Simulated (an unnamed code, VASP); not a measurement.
**Two plane-wave programs on MgGe**

```
Mg Ge
1.0
     0.00000    2.80029    2.80029
     2.80029    0.00000    2.80029
     2.80029    2.80029    0.00000
Mg Ge
1 1
Cartesian
  0.0000 0.0000 0.0000
  2.8003 2.8003 2.8003
```

Alike in both runs: functional PBE; k mesh 18 × 18 × 18; occupations gaussian, width 0.1 eV; no spin polarisation.

The unnamed code relaxed the structure, and its values are those at the end. VASP's run is a single point on that final structure, the one shown.

|  | VASP | unnamed code |
| --- | --- | --- |
| version | VASP 6.6.1 | unnamed code |
| potentials or method | VASP PAW PBE potentials, release 64 (Mg, Ge_d) | scalar-relativistic, plane waves, PAW |
| plane-wave cutoff (eV) | 520 | 420 |
| valence electrons in the cell | 16 | 24 |

The unnamed code gave:

| Item | Value |
| --- | --- |
| gap on the k mesh at the Fermi level (eV) | none |
| pressure (GPa) | 0.0 |

**Question.** Estimate VASP's values.

**Answer.** gap on the k mesh at the Fermi level (eV): none; pressure (GPa): -0.1.

A gap of «none» marks a metal or a gap that the smearing closes. The two sets of potentials don't hold the same shells in valence.

Run times:

- unnamed code: 14 s of wall time on 1 thread of an Intel Xeon 6975P-C (Granite Rapids), started by `dft run input.yaml --threads 1 --pin off --max-ram 2048MiB --backend cpu --events-out ev --progress --plain --runs-dir out`.

Each time is that of a single run on a host shared with other jobs, which can slow it. The unnamed code's time covers its whole relaxation, of 3 steps. The unnamed code was a development build.
